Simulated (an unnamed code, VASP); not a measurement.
# Two plane-wave programs on Fe

The input INCAR:

```
SYSTEM = Fe
AGGAC = 1.0
AGGAX = 1.0
ALDAC = 0.0
ALDAX = 1.0
ALGO = Normal
EDIFF = 1E-6
ENCUT = 520
GGA = B5
ISIF = 2
ISMEAR = -1
LASPH = .True.
LCHARG = .True.
LELF = .True.
LREAL = .False.
LVHAR = .True.
LWAVE = .False.
NBANDS = 10
NELM = 100
PREC = Accurate
SIGMA = 0.1
```

Contents of KPOINTS:

```
k-points
0
Gamma
  15 15 15
  0 0 0
```

The input POSCAR:

```
Fe
1.0
    2.3018537845      0.0000000000      0.0000000000
    0.0000000000      2.3018537845      0.0000000000
    0.0000000000      0.0000000000      2.3018537845
Fe
1
Direct
    0.0000000000      0.0000000000      0.0000000000
```

Input for the unnamed code:

```yaml
crystal:
  lattice:
    - [2.3018537845, 0.0, 0.0]
    - [0.0, 2.3018537845, 0.0]
    - [0.0, 0.0, 2.3018537845]
  atoms:
    - { symbol: Fe, position: [0.0, 0.0, 0.0] }
hamiltonian:
  xc: blyp
  pseudopotentials:
    kind: paw
    paw:
      Fe: "pseudopotentials/Fe.paw"
basis:
  ecutwfc: 420
  fft_grid_basis: typed
kpoints:
  mp_grid: { grid: [15, 15, 15], shift: [0, 0, 0] }
magnetization:
  spin_polarized: false
scf:
  occupations: { method: fermi_dirac, width: 0.1 }
  lower_state_search: "off"
output:
  stress: true
```

Alike in both runs: task single point; functional BLYP; k mesh 15 × 15 × 15; occupations fermi-dirac, width 0.1 eV; no spin polarisation.

|  | VASP | unnamed code |
| --- | --- | --- |
| version | VASP 6.6.1 | unnamed code |
| potentials or method | VASP PAW PBE potentials, release 64 (Fe) | plane waves (420 eV) with PAW, scalar-relativistic |
| plane-wave cutoff (eV) | 520 | 420 |
| valence electrons in the cell | 8 | 16 |

```tsv
	VASP	unnamed code	unnamed code less VASP
pressure (GPa)	-0.4	-0.1	+0.28
```

The two sets of potentials don't hold the same shells in valence.

Caveats: the PAW data sets were made with another functional, which shifts forces and pressure a little (VASP); the run has no spin polarisation. Spin polarisation is off, so any magnetic state and its effect on volume and gap are missing.

How long it took:

- unnamed code: 0.57 s of wall time on 2 threads of an AMD EPYC 9R14 (Zen 4), started by `dft run input.yaml --threads 2 --pin off --max-ram 5120MiB --backend cpu --events-out ev --progress --plain --runs-dir out`.

Each run was timed once on a host shared with other jobs, which can slow it. A time includes anything else that the run computed. The unnamed code was a development build.
